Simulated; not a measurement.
**Polymorphs of B3P**

Level of theory: DFT PBE, scalar-relativistic, plane waves, PAW. All cells share a 420 eV cutoff and Γ-centred k meshes spaced at most about 0.3 Å⁻¹ (about 0.25 or finer for metals, 2π included). No spin polarisation.

Formation energies are uncorrected and refer to the elements' standard structures at the same level. The references include black phosphorus.

All energies are static (0 K, no zero-point motion). Only the structures computed here compete, so a lower one can exist. Weakly bound directions are ill-defined at this level, which has no dispersion term (P-6m2 at 12.7 Å³/atom, I4/mmm), and this can change margins and order among such cells. The reference form of P is held partly by dispersion forces, which this level lacks.

Invented guesses were relaxed alike, and ends that match in structure were merged. ΔE counts from the first row. Coordination counts B atoms around P (those within 1.25 times the shortest such distance or 1.15 times the sum of covalent radii; a plus sign parts nearer from farther groups; the shortest distance is added where it is long for a bond; a slash parts the counts of unlike sites). The ends were matched against large subsets of the Crystallography Open Database and the Materials Project, so a missing match doesn't prove that a structure is unreported.

```
 #                                        reached from           type and space group  atoms  Å³/atom       coordination  ΔE (meV/atom)  gap on mesh (eV)  in databases
 1                        random cell without symmetry                     C2 (No. 5)      4      9.1              P 4+2              0              0.00      no match
 2  a relaxed cell, shaken at random and relaxed again                     Cc (No. 9)      8      9.8                P 5            234              0.00      no match
 3                                         random cell                P-6m2 (No. 187)      4      8.7     P 8 from 2.3 Å            581              0.00      no match
 4                                         random cell                P-6m2 (No. 187)      4     10.6                P 6            667              0.00      no match
 5       4-, 6-connected net, elements by coordination                  R32 (No. 155)      4     10.4                P 6            969              0.00      no match
 6                                         random cell                P-6m2 (No. 187)      4     12.7                P 6           1252              0.00      no match
 7                         TiAl3 (D0_22) type (I4/mmm)               I4/mmm (No. 139)      4      9.2                P 4           1273              0.00      no match
 8                                  AlNi3 type (Pm-3m)  Cu3Au (L1_2), Pm-3m (No. 221)      4      7.7               P 12           1534              0.00      no match
 9                                         random cell   BiF3 (D0_3), Fm-3m (No. 225)      4      8.2              P 8+6           1602              0.00      no match
10                                         random cell                Pm-3m (No. 221)      8     18.6  P 6/24 from 3.8 Å           2046              0.00      no match
```

The lowest: Space group C2 (No. 5), monoclinic, a = 3.926 Å, b = 4.914 Å, c = 3.890 Å, β = 105.0°. Around B on a site of symmetry 2 lie 4 B at 1.75–1.82 Å; B on a site of symmetry 1 has 3 B at 1.75–1.90 Å and 2 P at 1.95–2.00 Å; around P lie 4 B at 1.95–2.00 Å and 2 B at 2.38 Å. Its energy over the elements is +0.12 eV/atom. A positive value: parting into the elements would lower its energy. An observed structure of this formula, if there is one, may be missing.

```xyz
4
Lattice="1.9628 -2.4570 0.0000 1.9628 2.4570 0.0000 -1.0085 0.0000 3.7573" Properties=species:S:1:pos:R:3 pbc="T T T"
B     1.4586    1.3655    1.8787
B     2.0924   -0.1912    2.5850
B     0.8248   -0.1912    1.1723
P     1.9628   -1.2543    0.0000
```

The second: Space group Cc (No. 9), monoclinic, a = 8.513 Å, b = 3.363 Å, c = 5.885 Å, β = 110.7°. B on its first site is surrounded by 1 B at 1.62 Å, 2 B at 1.76–1.81 Å and 2 P at 1.94–1.95 Å; B on its second site has 1 B at 1.62 Å, 3 B at 1.74–1.81 Å and 1 P at 2.14 Å; B on its third site has 3 B at 1.74–1.78 Å and 2 P at 2.01–2.02 Å; P has 4 B at 1.94–2.02 Å and 1 B at 2.14 Å. Counting B atoms around P, the first has P 4+2 and the second has P 5. The first holds B–B nets (shortest 1.75 Å); the second holds B–B chains (shortest 1.62 Å). Shaken at random and relaxed again, row 5 falls into row 2, 0.74 eV/atom lower, so it is a saddle point or a shallow minimum. Cells without such a test can be saddle points.

```cif
data_structure
_symmetry_space_group_name_H-M 'Cc'
_symmetry_Int_Tables_number 9
_cell_length_a 8.5125
_cell_length_b 3.3626
_cell_length_c 5.8845
_cell_angle_alpha 90.000
_cell_angle_beta 110.675
_cell_angle_gamma 90.000
_cell_volume 157.59
loop_
_atom_site_label
_atom_site_type_symbol
_atom_site_symmetry_multiplicity
_atom_site_Wyckoff_symbol
_atom_site_fract_x
_atom_site_fract_y
_atom_site_fract_z
_atom_site_occupancy
B1 B 4 a 0.79158 0.96578 0.82629 1
B2 B 4 a 0.68589 0.07094 0.03751 1
B3 B 4 a 0.58084 0.12416 0.72620 1
P1 P 4 a 0.94161 0.12313 0.66015 1
```

Some structure types and database cells were kept out of the candidates from the start, so a known form may be missing.

The low-energy end of the series favours directional B–P bonds combined with a connected boron framework. In the C2 structure, phosphorus has four short bonds to boron, while the two contacts at 2.38 Å are at most weak. Boron has too few valence electrons for ordinary two-centre bonds throughout, so its nets probably rely on multicentre bonding. The Cu3Au and BiF3 types impose crowded, nearly isotropic surroundings that suit such bonding poorly. Coordination number alone does not set the order, however: the TiAl3-type cell has fourfold phosphorus yet lies high, and the eightfold P-6m2 cell lies below the sixfold ones.

Known boron phosphides are the zinc-blende monophosphide and a boron-rich phase built from linked icosahedra, both semiconductors. Cells this small cannot contain a complete boron icosahedron, which probably contributes to the positive formation energy and the absence of a gap. Whether a B3P structure with a gap exists is left open by these calculations. Decomposition into those two compounds, rather than into the elements, would be the more stringent stability test.
